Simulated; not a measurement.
Input

```yaml
crystal:
  lattice:
    - [-1.9211838565, 1.9211838565, 1.9211838565]
    - [1.9211838565, -1.9211838565, 1.9211838565]
    - [1.9211838565, 1.9211838565, -1.9211838565]
  atoms:
    - { symbol: Tl, position: [0.0, 0.0, 0.0] }
hamiltonian:
  xc: lda
  pseudopotentials:
    kind: paw
    paw:
      Tl: "pseudopotentials/Tl.paw"
basis:
  ecutwfc: 420
  fft_grid_basis: typed
kpoints:
  mp_grid: { grid: [13, 13, 13], shift: [0, 0, 0] }
magnetization:
  spin_polarized: false
scf:
  occupations: { method: fermi_dirac, width: 0.1 }
  lower_state_search: "off"
output:
  stress: true
  write_density: true
  write_potential: true
  elf: true
  volumetric_format: npy
```

Output

```
Warning: the record states the generating functional pbe (its physics header spells it `PBE`), which answers neither for hamiltonian.xc's functional nor for the lda family's — results may be inconsistent (PPs are generated against a specific XC)
Engine: dft, x86_64-unknown-linux-gnu
Pseudopotentials: kind: paw
Pseudopotential: Tl, paw, valence charge 13, recommended cutoff 420 eV (normal) 
Functional definition: SPW92
  exchange = slater_x
  correlation = pw_c
Crystal: 1 atoms, lattice volume = 28.364 Å³
Basis set: ecut = 420 eV, 555 PW (Γ)
Bands: 11, of which v1, the nominal top of the filled ones, is band 7 counted from 1 (6 counted from 0)
Symmetry: 48 space group operations
Space group: Im-3m (ITA 229), of the structure as read, at distance tolerance 3.0e-5 Å
k-points: 84 of 2197
Non-local potential: Tl, projectors of the file, l = 0: 2, l = 1: 2, l = 2: 2, l = 3: 1
PAW form: soft (Blöchl's): semilocal exchange-correlation on the pseudo side does not see the compensation charge
PAW frozen core: Tl, regenerated for the run's functional, and the local potential with it (the file was generated under x = pbe(κ = 0.804, μ = 0.2195149727645171), c = pbe(β = 0.06672455060314922))
PAW one-centre angular grid: Tl, 590 points (default); XC on 64 Gauss nodes
Initial density: superposition of atomic densities (neutral atoms: chi_scale 0, normalization atom), corrected by the library's trained network
Initial wavefunctions: pseudopotential atomic-orbital guess
Functional: x = slater, c = lda
SCF iter   1: F=—  HF=-11146.592380 eV  |F-HF|=—  |Δ(HF+E_count)|=         —  Δρ=4.99e-3  dr2=5.67e-3  ethr=1.77e-3  ⟨swp⟩=5.5  Hψ=5834  notcnv=0
SCF iter   2: F=—  HF=-11146.589849 eV  |F-HF|=—  |Δ(HF+E_count)|=   2.53e-3  Δρ=2.12e-3  dr2=1.17e-3  ethr=4.36e-5  ⟨swp⟩=2.0  Hψ=2077  notcnv=0
SCF iter   3: F=—  HF=-11146.589373 eV  |F-HF|=—  |Δ(HF+E_count)|=   4.76e-4  Δρ=1.65e-4  dr2=3.05e-6  ethr=8.98e-6  ⟨swp⟩=2.2  Hψ=1426  notcnv=0
SCF iter   4: F=—  HF=-11146.589374 eV  |F-HF|=—  |Δ(HF+E_count)|=   3.45e-7  Δρ=8.03e-5  dr2=1.94e-6  ethr=2.35e-8  ⟨swp⟩=2.0  Hψ=1451  notcnv=0
SCF iter   5: F=—  HF=-11146.589373 eV  |F-HF|=—  |Δ(HF+E_count)|=   4.33e-7  Δρ=3.63e-5  dr2=3.38e-7  ethr=1.49e-8  ⟨swp⟩=2.1  Hψ=1409  notcnv=0
SCF iter   6: F=-11146.589373 eV  HF=-11146.589373 eV  |F-HF|=1.48e-8  |Δ(HF+E_count)|=   1.28e-7  Δρ=7.07e-6  dr2=1.98e-8  ethr=7.69e-10  ⟨swp⟩=8.1  Hψ=5022  notcnv=0
SCF 1 converged in 6 iterations: F = -11146.589373 eV  dr2 = 1.98e-8
SCF converged after 6 iterations
Free energy (F): -11146.589373 eV
Harris-Foulkes:  -11146.589373 eV  (|F-HF|=1.48e-8)
Internal energy: -11146.572115 eV  (E = F + TS)
E sigma→0 (E₀):  -11146.580744 eV
Entropy (-TS):   -0.017258 eV (-17.258 meV/atom)
Fermi energy:    10.103132 eV
--- Per-component energies (eV) ---
  E_band       = 5.041716
  E_kinetic    = 333.471230
  E_local      = -871.837072  (includes V_loc(G=0)·N_el)
  E_nonlocal   = 321.328822
  E_hartree    = 320.002378
  E_xc         = -228.943553
  E_vxc        = -143.108242  (∫ρ·V_xc dr)
  E_paw        = -9868.009269  (= ΣΔE_a)
  E_vpaw       = -274.822118  (= ΣTr[D̂ρ^β])
  E_aug_tail   = 0.000032  (compensation charges beyond the density's cutoff)
  E_ewald      = -1152.443121
  E_core_change = -0.141561  (= ΣΔE_core)
  E_smearing   = -0.017258  (= −TS)
  E_closure    = 0.000000  (closes the sum)
  Σ components = -11146.589373   (vs F -11146.589373, Δ=0.00e0)
--- Stress (GPa, compression-positive) ---
       -1.477865       0.000000       0.000000
        0.000000      -1.477865       0.000000
       -0.000000      -0.000000      -1.477865
  P = ⅓ Tr σ = -1.4779 GPa (-14.779 kbar)
--- Band table (eV; the first three rows and the last of 84) ---
  k-point 0: bands = ["-1.4657", "-1.4657", "-1.4657", "-1.0176", "-1.0176", "-0.0016", "20.9710", "20.9710", "20.9710", "22.5262", "22.5262"]
  k-point 1: bands = ["-1.4768", "-1.4581", "-1.4266", "-1.0297", "-1.0177", "0.1340", "19.5720", "20.4720", "20.6645", "22.0668", "22.4237"]
  k-point 2: bands = ["-1.5076", "-1.4508", "-1.3165", "-1.0588", "-1.0178", "0.5517", "16.9748", "19.3813", "19.8563", "21.4828", "22.1902"]
  k-point 83: bands = ["-1.6728", "-1.6641", "-0.8118", "-0.8118", "-0.8054", "8.2018", "11.6084", "11.6263", "11.6263", "16.7881", "17.1354"]
```

Cost: the run behind this took 0.65 s of wall time on 2 threads of Intel Xeon 6975P-C (Granite Rapids). The host was shared with other jobs. The program was a development build.
